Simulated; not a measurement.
## LuH2 (fluorite structure)

Computed with an electronic-structure code (plane waves, PAW, 420 eV cutoff): PBE with spin–orbit coupling, two-component spinors, Γ-centred 12×12×12 mesh, 0.05 eV Gaussian smearing. The datasets are the program's generated set soft_2.

```
Lu H
1.0
     0.00000    2.50661    2.50661
     2.50661    0.00000    2.50661
     2.50661    2.50661    0.00000
Lu H
1 2
Direct
  0.00000 0.00000 0.00000
  0.25000 0.25000 0.25000
  0.75000 0.75000 0.75000
```

The start was a prototype's sites filled with these elements; the Crystallography Open Database holds the compound in this structure.

Cell and atoms are those of this level's equilibrium.

The cell has space group Fm-3m (read at 0.01 Å). In it the stress is -0.03, -0.03, -0.03, 0.00, 0.00, 0.00 GPa and the largest force component 0.000 eV/Å. Each change below starts from this cell, without further relaxation. Stress is in GPa, positive in compression, in the order xx, yy, zz, yz, xz, xy; energies are counted from the cell above and are free energies with the smearing's entropy, which match forces and stress in a metal.

Question: One atom was moved along a Cartesian axis, and these forces appeared. Which atom, and about how far?
| atom | Fx (eV/Å) | Fy | Fz |
| --- | --- | --- | --- |
| Lu1 | 0.066 | 0.000 | 0.000 |
| H2 | 0.018 | 0.000 | 0.000 |
| H3 | -0.084 | 0.000 | 0.000 |

Answer: Atom 3 (H) is moved by 0.02 Å along x; the energy changes by 0.8 meV per cell.

Question: A single strain component, atoms carried along, gave the stress 0.02, 0.02, 0.02, 0.00, 0.00, -1.99. Which component, and about how large?

Answer: An engineering strain of 2 % in xy; the energy changes by 3.9 meV per cell.

Time and hardware: 3 timed runs behind this (inputs of 3 atoms) took 6.1 to 9.5 s of wall time each, on 4 threads of AMD EPYC 9R45 (Zen 5). Launch command: `dft run input.yaml --threads 4 --pin off --max-ram 7168MiB --backend cpu --events-out ev --progress --plain --runs-dir out`. The hosts were shared, and the program was a development build.
